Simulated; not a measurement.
# Band structure of TiI2

```xyz
3
Lattice="3.8529 0.0000 0.0000 -1.9264 3.3367 0.0000 0.0000 0.0000 7.8257" Properties=species:S:1:pos:R:3 pbc="T T T"
Ti    0.0000    0.0000    0.0000
I     0.0000    2.2245    1.7609
I     1.9264    1.1122    6.0649
```

Atom numbers follow the list: Ti1, I2, I3.

The cell was built from the CdI2 type and relaxed in the same program, and has space group P-3m1; it needn't be a known or the stable phase.

Spin–orbit coupling is left out, though it moves levels of the heavy atoms by tenths of an eV or more.

The calculation used DFT, PBE, all-electron LAPW, scalar-relativistic.

Settings: a Γ-centred 12×12×7 k mesh, Fermi–Dirac smearing of 0.05 eV, basis error target 1 meV/atom, no spin polarisation.

Points in fractions of the reciprocal vectors of this cell: Γ (0, 0, 0), M (0.5, 0, 0), K (0.333, 0.333, 0), A (0, 0, 0.5), L (0.5, 0, 0.5), H (0.333, 0.333, 0.5). The path joins them by straight lines in the order Γ–M–K–Γ–A–L–H–A–L; legs that retrace an earlier one aren't tabulated. Energies are in eV from the Fermi level.

Q: Metal or insulator at this level of theory?

A: No gap opens: metallic or semimetallic.

Q: Tabulate bands 28 to 34, counted from the lowest band of the run, along the path.

A: 
| k (1/Å) | point | band 28 | band 29 | band 30 | band 31 | band 32 | band 33 | band 34 |
| --- | --- | --- | --- | --- | --- | --- | --- | --- |
| 0.00 | Γ | -3.34 | -2.10 | -2.10 | -0.30 | -0.12 | -0.12 | 1.41 |
| 0.24 |  | -3.21 | -3.03 | -2.39 | -0.30 | 0.01 | 0.10 | 1.17 |
| 0.47 |  | -3.48 | -3.44 | -2.89 | -0.53 | 0.34 | 0.40 | 1.26 |
| 0.71 |  | -3.85 | -3.63 | -3.24 | -0.77 | 0.59 | 0.72 | 1.53 |
| 0.94 | M | -4.28 | -3.70 | -3.36 | -0.86 | 0.66 | 0.89 | 1.58 |
| 1.08 |  | -4.27 | -3.83 | -3.66 | -0.66 | 0.65 | 0.86 | 1.43 |
| 1.21 |  | -4.31 | -4.16 | -4.14 | -0.28 | 0.62 | 0.76 | 1.21 |
| 1.35 |  | -4.54 | -4.28 | -4.17 | 0.10 | 0.56 | 0.61 | 1.17 |
| 1.49 | K | -4.73 | -4.21 | -4.21 | 0.43 | 0.45 | 0.45 | 1.31 |
| 1.76 |  | -4.50 | -4.24 | -3.92 | 0.11 | 0.20 | 0.78 | 1.02 |
| 2.03 |  | -3.77 | -3.61 | -3.30 | -0.16 | 0.05 | 0.64 | 1.02 |
| 2.30 |  | -3.22 | -3.22 | -2.52 | -0.25 | -0.02 | 0.17 | 1.20 |
| 2.57 | Γ | -3.34 | -2.10 | -2.10 | -0.30 | -0.12 | -0.12 | 1.41 |
| 2.67 |  | -3.34 | -2.10 | -2.10 | -0.26 | -0.12 | -0.12 | 1.41 |
| 2.77 |  | -3.33 | -2.11 | -2.11 | -0.17 | -0.12 | -0.12 | 1.43 |
| 2.87 |  | -3.33 | -2.12 | -2.12 | -0.12 | -0.12 | -0.11 | 1.44 |
| 2.97 | A | -3.33 | -2.12 | -2.12 | -0.12 | -0.12 | -0.08 | 1.44 |
| 3.21 |  | -3.36 | -3.02 | -2.41 | -0.22 | 0.10 | 0.20 | 1.07 |
| 3.44 |  | -3.72 | -3.48 | -2.89 | -0.53 | 0.41 | 0.48 | 1.07 |
| 3.68 |  | -3.93 | -3.65 | -3.21 | -0.81 | 0.59 | 0.73 | 1.47 |
| 3.92 | L | -4.04 | -3.74 | -3.31 | -0.91 | 0.66 | 0.89 | 1.51 |
| 4.05 |  | -4.05 | -3.87 | -3.60 | -0.73 | 0.65 | 0.85 | 1.39 |
| 4.19 |  | -4.23 | -4.07 | -4.06 | -0.37 | 0.60 | 0.75 | 1.25 |
| 4.32 |  | -4.62 | -4.10 | -4.09 | 0.01 | 0.49 | 0.59 | 1.30 |
| 4.46 | H | -4.83 | -4.09 | -4.09 | 0.34 | 0.34 | 0.43 | 1.51 |
| 4.73 |  | -4.28 | -4.26 | -3.99 | 0.07 | 0.10 | 0.79 | 1.13 |
| 5.00 |  | -3.77 | -3.75 | -3.39 | -0.08 | -0.06 | 0.73 | 1.07 |
| 5.27 |  | -3.42 | -3.19 | -2.54 | -0.12 | -0.03 | 0.32 | 1.06 |
| 5.55 | A | -3.33 | -2.12 | -2.12 | -0.12 | -0.12 | -0.08 | 1.44 |

Timing: the run behind this (3 atoms in its input) took 1.7 min of wall time on one thread (processor not recorded). The program was a development build.
